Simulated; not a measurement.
System: NiF$_{2}$, 6 atoms in the cell.

```xyz
6
Lattice="4.6500 0.0000 0.0000 0.0000 4.6500 0.0000 0.0000 0.0000 3.0840" Properties=species:S:1:pos:R:3 pbc="T T T"
Ni    0.0000    0.0000    0.0000
Ni    2.3250    2.3250    1.5420
F     1.4136    1.4136    0.0000
F     3.2364    3.2364    0.0000
F     3.7386    0.9114    1.5420
F     0.9114    3.7386    1.5420
```

All numbers below come from PBE, plane waves, PAW datasets (generated soft set 1).

Cutoff 420 eV; k-mesh 6×6×9 Γ-centred; fixed occupations; starting moments Ni1 2, Ni2 -2 μB.

As given, the pressure is 4.06 GPa.

```
atom  Fx (eV/Å)  Fy (eV/Å)  Fz (eV/Å)  moment (μB)
 Ni1      0.000      0.000      0.000         1.60
 Ni2      0.000      0.000      0.000        -1.60
  F3     -0.057     -0.057      0.000        -0.04
  F4      0.057      0.057      0.000        -0.04
  F5     -0.057      0.057      0.000         0.04
  F6      0.057     -0.057      0.000         0.04
```
Site moments are counted near each atom and needn't add up to the net moment.

**Question.** The cell is scaled to 98 % of its volume at fixed fractional coordinates. What happens?

**Answer.** The pressure goes up by 2.766 GPa to 6.821 GPa, a clamped-ion bulk modulus of about 137 GPa at this volume, and the free energy changes by +7.5 meV/atom.

| atom | Fx (eV/Å) | Fy (eV/Å) | Fz (eV/Å) | moment (μB) |
| --- | --- | --- | --- | --- |
| Ni1 | 0.000 | 0.000 | 0.000 | 1.59 |
| Ni2 | 0.000 | 0.000 | 0.000 | -1.59 |
| F3 | -0.086 | -0.086 | 0.000 | -0.04 |
| F4 | 0.086 | 0.086 | 0.000 | -0.04 |
| F5 | -0.086 | 0.086 | 0.000 | 0.04 |
| F6 | 0.086 | -0.086 | 0.000 | 0.04 |
Site moments are counted near each atom and needn't add up to the net moment.

The stress includes the program's correction for the finite plane-wave basis.

One magnetic order was tried; another may lie lower.
